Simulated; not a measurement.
input.yaml

```yaml
crystal:
  lattice:
    - [-3.1720098081, 3.1704305541, 1.2899268204]
    - [3.1704305541, -3.1720098081, 1.2899268204]
    - [1.6177673171, 1.6177673171, -1.2928192271]
  atoms:
    - { symbol: Pd, position: [0.9999725365, 2.74635e-05, 1.0] }
    - { symbol: Pd, position: [0.7500274635, 0.2499725365, 0.5] }
hamiltonian:
  xc: lda
  pseudopotentials:
    kind: paw
    paw:
      Pd: "pseudopotentials/Pd.paw"
basis:
  ecutwfc: 420
  fft_grid_basis: typed
kpoints:
  mp_grid: { grid: [23, 23, 22], shift: [0, 0, 0] }
magnetization:
  spin_polarized: false
scf:
  occupations: { method: fermi_dirac, width: 0.1 }
output:
  stress: true
  write_density: true
  write_potential: true
  elf: true
  volumetric_format: npy
```

and its output:

```
Warning: the record states the generating functional pbe (its physics header spells it `PBE`), which answers neither for hamiltonian.xc's functional nor for the lda family's — results may be inconsistent (PPs are generated against a specific XC)
Engine: dft, aarch64-unknown-linux-gnu
Pseudopotentials: kind: paw
Pseudopotential: Pd, paw, valence charge 18, recommended cutoff 420 eV (normal) 
Functional definition: SPW92
  exchange = slater_x
  correlation = pw_c
Crystal: 2 atoms, lattice volume = 26.458 Å³
Basis set: ecut = 420 eV, 525 PW (Γ)
Bands: 22, of which v1, the nominal top of the filled ones, is band 18 counted from 1 (17 counted from 0)
Symmetry: 4 space group operations
Space group: C2/c (ITA 15), of the structure as read, at distance tolerance 3.0e-5 Å
k-points: 3048 of 11638
Non-local potential: Pd, projectors of the file, l = 0: 2, l = 1: 2, l = 2: 2, l = 3: 1
PAW form: soft (Blöchl's): semilocal exchange-correlation on the pseudo side does not see the compensation charge
PAW frozen core: Pd, regenerated for the run's functional, and the local potential with it (the file was generated under x = pbe(κ = 0.804, μ = 0.2195149727645171), c = pbe(β = 0.06672455060314922))
PAW one-centre angular grid: Pd, 590 points (default); XC on 64 Gauss nodes
Initial density: superposition of atomic densities (neutral atoms: chi_scale 0, normalization atom), corrected by the library's trained network
Initial wavefunctions: pseudopotential atomic-orbital guess
Functional: x = slater, c = lda
SCF iter   1: F=—  HF=-13688.921860 eV  |F-HF|=—  |Δ(HF+E_count)|=         —  Δρ=1.33e-2  dr2=2.86e-2  ethr=1.77e-3  ⟨swp⟩=5.1  Hψ=302435  notcnv=0
SCF iter   2: F=—  HF=-13688.915258 eV  |F-HF|=—  |Δ(HF+E_count)|=   6.60e-3  Δρ=6.29e-3  dr2=6.24e-3  ethr=7.94e-5  ⟨swp⟩=1.0  Hψ=91961  notcnv=0
SCF iter   3: F=—  HF=-13688.913351 eV  |F-HF|=—  |Δ(HF+E_count)|=   1.91e-3  Δρ=4.87e-4  dr2=4.07e-5  ethr=1.73e-5  ⟨swp⟩=2.0  Hψ=91145  notcnv=0
SCF iter   4: F=—  HF=-13688.913342 eV  |F-HF|=—  |Δ(HF+E_count)|=   8.87e-6  Δρ=5.93e-5  dr2=6.62e-7  ethr=1.13e-7  ⟨swp⟩=2.0  Hψ=96950  notcnv=0
SCF iter   5: F=—  HF=-13688.913342 eV  |F-HF|=—  |Δ(HF+E_count)|=   2.08e-7  Δρ=2.55e-5  dr2=3.18e-7  ethr=1.84e-9  ⟨swp⟩=2.0  Hψ=99228  notcnv=0
SCF iter   6: F=-13688.913342 eV  HF=-13688.913342 eV  |F-HF|=1.37e-8  |Δ(HF+E_count)|=   7.21e-8  Δρ=7.57e-6  dr2=2.17e-8  ethr=2.78e-10  ⟨swp⟩=5.7  Hψ=401552  notcnv=0
SCF 1 converged in 6 iterations: F = -13688.913342 eV  dr2 = 2.17e-8
SCF converged after 6 iterations
Free energy (F): -13688.913342 eV
Harris-Foulkes:  -13688.913342 eV  (|F-HF|=1.37e-8)
Internal energy: -13688.811434 eV  (E = F + TS)
E sigma→0 (E₀):  -13688.862388 eV
Entropy (-TS):   -0.101908 eV (-50.954 meV/atom)
Fermi energy:    22.573968 eV
--- Per-component energies (eV) ---
  E_band       = -188.793632
  E_kinetic    = 1034.144036
  E_local      = -3214.327061  (includes V_loc(G=0)·N_el)
  E_nonlocal   = 445.727306
  E_hartree    = 1318.408310
  E_xc         = -338.464963
  E_vxc        = -426.727077  (∫ρ·V_xc dr)
  E_paw        = -7246.009497  (= ΣΔE_a)
  E_vpaw       = -664.425695  (= ΣTr[D̂ρ^β])
  E_aug_tail   = 0.000357  (compensation charges beyond the density's cutoff)
  E_ewald      = -5689.651389
  E_core_change = 1.361468  (= ΣΔE_core)
  E_smearing   = -0.101908  (= −TS)
  E_closure    = 0.000000  (closes the sum)
  Σ components = -13688.913342   (vs F -13688.913342, Δ=0.00e0)
--- Stress (GPa, compression-positive) ---
       22.822331       0.706183       0.168178
        0.706183      22.822331       0.168178
        0.168178       0.168178      22.703271
  P = ⅓ Tr σ = 22.7826 GPa (227.826 kbar)
--- Band table (eV; the first three rows and the last of 3048) ---
  k-point 0: bands = ["-61.8109", "-61.7271", "-27.8309", "-27.3733", "-27.2765", "-27.2610", "-27.2572", "-27.2156", "14.4220", "16.3167", "18.3352", "19.0182", "19.6029", "19.6112", "19.7413", "20.2710", "21.5169", "21.5728", "22.5564", "22.7804", "29.9718", "39.7646"]
  k-point 1: bands = ["-61.8091", "-61.7261", "-27.8265", "-27.3837", "-27.2881", "-27.2658", "-27.2594", "-27.2150", "14.4985", "16.3825", "18.3397", "18.9677", "19.6530", "19.6630", "19.7296", "20.2213", "21.5137", "21.5738", "21.8114", "23.5961", "29.9653", "39.7629"]
  k-point 2: bands = ["-61.8038", "-61.7233", "-27.8138", "-27.4141", "-27.3218", "-27.2784", "-27.2661", "-27.2147", "14.7234", "16.5737", "18.3396", "18.8265", "19.7091", "19.8104", "19.8149", "20.0791", "21.0418", "21.5025", "21.5749", "24.5779", "29.9493", "39.6667"]
  k-point 3047: bands = ["-61.6992", "-61.6992", "-27.9218", "-27.9218", "-27.3881", "-27.3881", "-27.3770", "-27.3770", "16.2049", "16.2049", "17.2724", "17.2724", "20.9516", "20.9516", "22.7713", "22.7713", "22.7997", "22.7997", "24.2701", "24.2701", "32.1607", "32.1607"]
```

Cost: the run behind this (2 atoms in its input) needed 61 s of wall time on 2 threads (processor not recorded). The program was a development build.
